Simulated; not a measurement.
Theory: DFT PBE, scalar-relativistic, plane waves, PAW. Settings: cutoff 420 eV, Γ-centred meshes spaced at most about 0.3 Å⁻¹, and about 0.25 Å⁻¹ or finer for metals (2π included), Gaussian smearing. No spin polarisation.

Each guess is relaxed in cell and atoms at zero pressure, on a coarse mesh first where it starts far from rest and then on a converged one. The steps can't lower the symmetry of the start, but it can rise. Energies are static (0 K, no zero-point motion).

Two unrelaxed guesses for Mg₂BeS₃:

A.

```
Mg Be S
1.0
     4.03155    0.00000    0.00000
    -2.01577    3.49142    0.00000
     0.00000    0.00000    9.21338
Mg Be S
2 1 3
Direct
  0.33333 0.66667 0.23912
  0.33333 0.66667 0.76088
  0.66667 0.33333 0.00000
  0.66667 0.33333 0.50000
  0.00000 0.00000 0.00000
  0.00000 0.00000 0.50000
```

B.

```
Mg Be S
1.0
     3.77106    0.00000    0.00000
    -1.88553    3.26583    0.00000
     0.00000    0.00000    9.30269
Mg Be S
2 1 3
Direct
  0.33333 0.66667 0.66867
  0.66667 0.33333 0.33133
  0.00000 0.00000 0.00000
  0.33333 0.66667 0.16576
  0.66667 0.33333 0.83424
  0.00000 0.00000 0.50000
```

Task: Which guess leads to the lower structure, and by how much?

Result: B ends lower, by 1.13 eV/atom. A: P-6m2 at 21.6 Å³/atom → P-6m2 at 17.4 Å³/atom; B: P-3m1 at 19.1 Å³/atom → P-3m1 at 16.0 Å³/atom. Counting S atoms around Be and Mg (those within 1.25 times the shortest such distance or 1.15 times the sum of covalent radii, 1.27 where that leaves under three; the shortest distance is added where it exceeds 1.18 times the sum of covalent radii), the end of A has Mg 9, Be 3 from 2.4 Å and the end of B has Mg 6, Be 6 from 2.4 Å. End of A. Conventional cell: a = 4.241 Å, c = 6.706 Å. Mg has 9 S at 2.89–3.05 Å, 3 Be at 3.05 Å and 1 Mg at 3.06 Å; around Be lie 3 S at 2.45 Å and 6 Mg at 3.05 Å; around S on its first site lie 3 S at 2.45 Å and 6 Mg at 2.89 Å; 2 more sites not described. End of B. Conventional cell: a = 3.549 Å, c = 8.797 Å. Mg is surrounded by 6 S at 2.56–2.60 Å; Be has 6 S at 2.41 Å; around S on a site of symmetry 3m lie 3 Be at 2.41 Å and 3 Mg at 2.60 Å; 1 more site not described.

Ends held by symmetry can be saddle points. Neither end is the lowest form computed: that has Mg and Be ordered on wurtzite sites, space group Cmc2_1 (No. 36) and lies 205 meV/atom below the better end. Some structure types and database cells were kept out of the candidates from the start, so a known form may be missing.
